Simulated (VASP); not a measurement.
**S: electric field gradients with r2SCAN**

S:

```
CELL_PARAMETERS angstrom
0.00000 2.02020 2.02020
2.02020 0.00000 2.02020
2.02020 2.02020 0.00000
ATOMIC_POSITIONS crystal
S 0.00000 0.00000 0.00000
```

This isn't the form of S at room conditions, which is orthorhombic, of S8 rings.

The cell isn't the ideal one: functional r2scan, volume scaled by 1.04, PAW files.

```json
{
  "Program": "VASP 6.6.1",
  "Task": "electric field gradients",
  "Functional": "r2SCAN",
  "Potentials or basis": "VASP PAW PBE potentials, release 64 (S)",
  "Cutoff": "520 eV",
  "k mesh": "16 × 16 × 16",
  "Occupations": "fermi-dirac, width 0.03 eV",
  "Spin": "no spin polarisation",
  "Dipole correction": "no",
  "Further INCAR settings": "ALGO = Normal; EDIFF = 1e-08; NBANDS = 9"
}
```

```yaml
Pressure: -2.5 GPa
Band_gap_on_the_k_mesh: none (metal or under the smearing width)
```

Levels at points of the mesh, in eV from the Fermi level:
| k point | band 1 | band 2 | band 3 | band 4 | band 5 | band 6 |
| --- | --- | --- | --- | --- | --- | --- |
| (0.00, 0.00, 0.00) | -17.10 | 3.14 | 3.14 | 3.14 | 12.67 | 12.67 |
| (0.50, 0.00, 0.00) | -13.08 | -7.34 | 1.83 | 1.83 | 10.06 | 11.92 |
| (0.50, 0.50, 0.00) | -11.48 | -6.39 | -0.87 | -0.87 | 6.05 | 6.54 |

Electric field gradients, principal values (V/Å²):
```csv
atom,Vxx,Vyy,Vzz
1 S,0.000,0.000,0.000
```

Wall time 88 s on 1 thread of AMD EPYC 9R45 96-Core Processor (Zen 5) (shared host), peak memory 0.12 GiB.

Caveat: the PAW data sets were made with another functional, which shifts forces and pressure a little.
